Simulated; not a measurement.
Method: DFT PBE, scalar-relativistic, plane waves, PAW. All cells share a 420 eV cutoff and Γ-centred k meshes spaced at most about 0.3 Å⁻¹ (about 0.25 or finer for metals, 2π included). No spin polarisation.

Temperature and zero-point effects are left out.

Problem. Order these relaxed structures of InBiSe4 by energy, lowest first, with the energy over the lowest of them.
A. Space group P2/m (No. 10), monoclinic, a = 5.822 Å, b = 4.282 Å, c = 7.547 Å, β = 107.1°. In has 2 Se at 2.64 Å and 4 Se at 2.91 Å; Bi is surrounded by 6 Se at 2.97–3.08 Å; around Se on its first site lie 1 In at 2.64 Å, 2 Bi at 2.97 Å and 1 Se at 3.10 Å; around Se on its second site lie 1 Se at 2.42 Å, 2 In at 2.91 Å and 1 Bi at 3.08 Å.
B. Space group I-4 (No. 82), tetragonal, a = 5.954 Å, c = 11.137 Å. In has 4 Se at 2.64 Å; Bi has 4 Se at 2.67 Å; around Se lie 1 In at 2.64 Å and 1 Bi at 2.67 Å.

Solution. A (0 meV/atom), B (135 meV/atom). Counting Se atoms around Bi and In (those within 1.25 times the shortest such distance or 1.15 times the sum of covalent radii, 1.27 where that leaves under three; a plus sign parts nearer from farther groups): A has In 2+4, Bi 6; B has In 4, Bi 4. A holds Se–Se pairs (shortest 2.42 Å); in B the shortest Se–Se distance is 3.52 Å. Both come from invented guesses.

These runs have no spin–orbit coupling, which can matter for Bi. Cells relaxed within their symmetry can be saddle points. Some candidate types were left out of the draw beforehand, so a known form may be missing.
